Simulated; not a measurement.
A series in volume ratio on LaF3

All results are calculated. Plane-wave density functional theory, PAW datasets, Gaussian smearing 0.05 eV: equation of state, the given zero-pressure cell scaled in volume with shape and atoms relaxed.

The cell before it is scaled or strained (space group P6_3/mmc, No. 194):
```
CELL_PARAMETERS angstrom
4.10610 0.00000 0.00000
-2.05310 3.55600 0.00000
0.00000 0.00000 7.24980
ATOMIC_POSITIONS crystal
La 0.33330 0.66670 0.25000
La 0.66670 0.33330 0.75000
F 0.00000 0.00000 0.25000
F 0.00000 0.00000 0.75000
F 0.33330 0.66670 0.91970
F 0.66670 0.33330 0.41970
F 0.66670 0.33330 0.08030
F 0.33330 0.66670 0.58030
```

Settings of every row: functional PBEsol; exact exchange fraction 0; fraction rule fixed; exchange screening 0 Å⁻¹; dispersion D3(BJ); spin treatment none; moment partition spheres; spin axis none; wave cutoff 420 eV; k mesh 6x6x4.

Atom hubbard u: 0 on all atoms.

Limits: no spin-orbit coupling, which matters for these elements.

| row | volume ratio | V (Å³/atom) | energy above given cell (meV per atom) | pressure (GPa) |
| --- | --- | --- | --- | --- |
| 1 | 0.96 | 12.703 | 9.16 | 5.73 |
| 2 | 0.98 | 12.968 | 2.22 | 2.71 |
| 3 | 1 | 13.232 | 0 | 0.01 |
| 4 | 1.02 | 13.497 | ? | ? |
| 5 | 1.04 | 13.761 | 7.73 | -4.53 |

Question: what energy above given cell and pressure should row 4 give?

Worked fit of energy above given cell. Take u = (V_r/V)^(2/3) − 1 with V_r = 13.1 Å³ an atom, which is twice the finite (Eulerian) strain; such expansions in the strain, on which the Birch-Murnaghan equation of state is built, carry the rest volume and the bulk modulus. The shown rows have u = 0.02073, 0.00677, -0.00666, -0.03228. Least squares give energy above given cell = 0.561 + 165.6 × u + 12012.3 × u² meV per atom; a straight line predicts inner rows, each left out in turn, worse (root mean square 5.3 against 0.025 meV per atom). The rows lie off it by 0.00, -0.01, 0.01, 0.00. Its lowest point lies at u = -0.0069, or V = 13.24 Å³ an atom, and the curvature there gives the bulk modulus with shape and atoms relaxed, B = (4/9)(1 + u)² E″(u)/V = 127 GPa. The withheld row has u = -0.01971, so the fit gives 0.561 + 165.6 × (-0.01971) + 12012.3 × (-0.01971)² = 1.96 meV per atom.

The calculation gave 2.03 meV per atom. The fit lies 0.07 meV per atom (3.4 % of the value, 0.76 % of the column's range) below it; its largest miss of a shown row is 0.01 meV per atom.

Worked fit of pressure. Take u = (V_r/V)^(2/3) − 1 with V_r = 13.1 Å³ an atom, which is twice the finite (Eulerian) strain; such expansions in the strain, on which the Birch-Murnaghan equation of state is built, carry the rest volume and the bulk modulus. The shown rows have u = 0.02073, 0.00677, -0.00666, -0.03228. Least squares give pressure = 1.322 + 200.43 × u + 592.7 × u² GPa; a straight line predicts inner rows, each left out in turn, worse (root mean square 0.26 against 0.0083 GPa). All shown rows lie on it to the printed digit. The pressure vanishes at u = -0.0067, or V = 13.23 Å³ an atom, and there the bulk modulus with shape and atoms relaxed is B = −V dP/dV = (2/3)(1 + u) dP/du = 127 GPa. The withheld row has u = -0.01971, so the fit gives 1.322 + 200.43 × (-0.01971) + 592.7 × (-0.01971)² = -2.40 GPa.

The calculation gave -2.39 GPa. The fit lies 0.01 GPa (0.097 % of the column's range) below it, one unit of the last digit.

Cost: 5 of the runs behind this (inputs of 8 atoms) took 3 to 3.3 s of wall time each (median 3.2 s), on 8 threads of Arm Neoverse V2. Launch command: `dft run input.yaml --threads 8 --pin off --max-ram 12288MiB --backend cpu --events-out ev --progress --plain --runs-dir out`. The hosts were shared, so the times are rough. The program was a development build.
